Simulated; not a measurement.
Theory: DFT PBE, scalar-relativistic, plane waves, PAW. Settings: cutoff 420 eV, Γ-centred meshes spaced at most about 0.3 Å⁻¹, and about 0.25 Å⁻¹ or finer for metals (2π included), Gaussian smearing. No spin polarisation.

Temperature and zero-point effects are left out.

Two relaxed structures of Si3AsF:

1.

```cif
data_structure
_symmetry_space_group_name_H-M 'Pm-3m'
_symmetry_Int_Tables_number 221
_cell_length_a 4.4582
_cell_length_b 4.4582
_cell_length_c 4.4582
_cell_angle_alpha 90.000
_cell_angle_beta 90.000
_cell_angle_gamma 90.000
_cell_volume 88.61
loop_
_atom_site_label
_atom_site_type_symbol
_atom_site_symmetry_multiplicity
_atom_site_Wyckoff_symbol
_atom_site_fract_x
_atom_site_fract_y
_atom_site_fract_z
_atom_site_occupancy
Si1 Si 3 c 0.00000 0.50000 0.50000 1
As1 As 1 a 0.00000 0.00000 0.00000 1
F1 F 1 b 0.50000 0.50000 0.50000 1
```

2.

```cif
data_structure
_symmetry_space_group_name_H-M 'Pm-3m'
_symmetry_Int_Tables_number 221
_cell_length_a 4.8828
_cell_length_b 4.8828
_cell_length_c 4.8828
_cell_angle_alpha 90.000
_cell_angle_beta 90.000
_cell_angle_gamma 90.000
_cell_volume 116.41
loop_
_atom_site_label
_atom_site_type_symbol
_atom_site_symmetry_multiplicity
_atom_site_Wyckoff_symbol
_atom_site_fract_x
_atom_site_fract_y
_atom_site_fract_z
_atom_site_occupancy
Si1 Si 3 c 0.00000 0.50000 0.50000 1
As1 As 1 b 0.50000 0.50000 0.50000 1
F1 F 1 a 0.00000 0.00000 0.00000 1
```

Question: Which placement of the atoms is lower in energy, and by how much?

Answer: Cell 1 is lower, by 0.37 eV/atom. The two share one framework of sites and differ in which element sits where. Cell 1 has the antiperovskite type, space group Pm-3m (No. 221), 17.7 Å³/atom and no gap on its mesh; cell 2 has the antiperovskite type, space group Pm-3m (No. 221), 23.3 Å³/atom and no gap. Counting As or Si atoms around F (for each partner element, those within 1.25 times its shortest distance or 1.15 times the sum of covalent radii, where it is the nearest in units of that sum or under 1.3; the shortest distance is added where it is long for a bond), cell 1 has F 6 from 2.2 Å and cell 2 has F 12 from 3.5 Å. The denser one is the lower, and pressure would at first widen the difference. Even the lower one lies +0.52 eV/atom against the reference forms of the elements (uncorrected), so neither is stable at this level. In cell 1, Si has 2 F at 2.23 Å, 4 As at 3.15 Å and 8 Si at 3.15 Å; As is surrounded by 12 Si at 3.15 Å; around F lie 6 Si at 2.23 Å. In cell 2, around Si lie 2 As at 2.44 Å, 4 F at 3.45 Å and 8 Si at 3.45 Å; around As lie 6 Si at 2.44 Å; F has 12 Si at 3.45 Å (long contacts). Both come from invented guesses. The lowest form computed isn't among them: it has space group R32 (No. 155), 19.3 Å³/atom and lies 0.46 eV/atom below the best shown.
